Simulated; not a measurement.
Level of theory: DFT PBE, scalar-relativistic, plane waves, PAW. All cells share a 420 eV cutoff and Γ-centred k meshes spaced at most about 0.3 Å⁻¹ (about 0.25 or finer for metals, 2π included). No spin polarisation in the final relaxations.

These are static total energies at zero pressure. All come from trial cells, and lower structures may exist.

**Question.** Which of these relaxed structures of InAs is the lowest in energy?
A.

```
In As
1.0
     4.26592    0.00000    0.00000
    -2.13296    3.69440    0.00000
     0.00000    0.00000    6.38868
In As
2 2
Direct
  0.33333 0.66667 0.25000
  0.66667 0.33333 0.75000
  0.00000 0.00000 0.00000
  0.00000 0.00000 0.50000
```

B.

```
In As
1.0
     4.01549    0.00000    0.00000
    -2.00775    3.47752    0.00000
     0.00000    0.00000    3.54418
In As
1 1
Direct
  0.00000 0.00000 0.00000
  0.66667 0.33333 0.50000
```

C.

```
In As
1.0
     3.03985    0.00000    0.00000
    -1.51993    2.63259    0.00000
     0.00000    0.00000    5.79596
In As
1 1
Direct
  0.00000 0.00000 0.00000
  0.00000 0.00000 0.50000
```

D.

```
In As
1.0
     3.65604    0.00000    0.00000
     0.00000    3.65604    0.00000
     0.00000    0.00000    7.38689
In As
2 2
Direct
  0.00000 0.50000 0.85119
  0.50000 0.00000 0.14881
  0.00000 0.50000 0.43718
  0.50000 0.00000 0.56282
```

**Answer.** A. It has the anti-nickel arsenide type, space group P6_3/mmc (No. 194); the next, B, with the tungsten carbide type, space group P-6m2 (No. 187), lies 50 meV/atom higher. Counting As atoms around In (those within 1.25 times the shortest such distance or 1.15 times the sum of covalent radii), the lowest and the next both have In 6.

Cells relaxed within their symmetry can be saddle points. The part of the Crystallography Open Database at hand lists InAs in space group No. 216, which no cell shown has. Some types were kept out of the candidates beforehand, so the set may lack a known form.

Time and hardware: 4 of the runs behind this (PBE cell relaxation; inputs of 2 to 4 atoms) took 94 s to 4 min of wall time each, on one thread of Arm Neoverse V1. Launch command: `dft run input.yaml --threads 1 --pin off --max-ram 2560MiB --backend cpu --events-out ev --progress --plain --runs-dir out`. The hosts were shared, and the program was a development build.
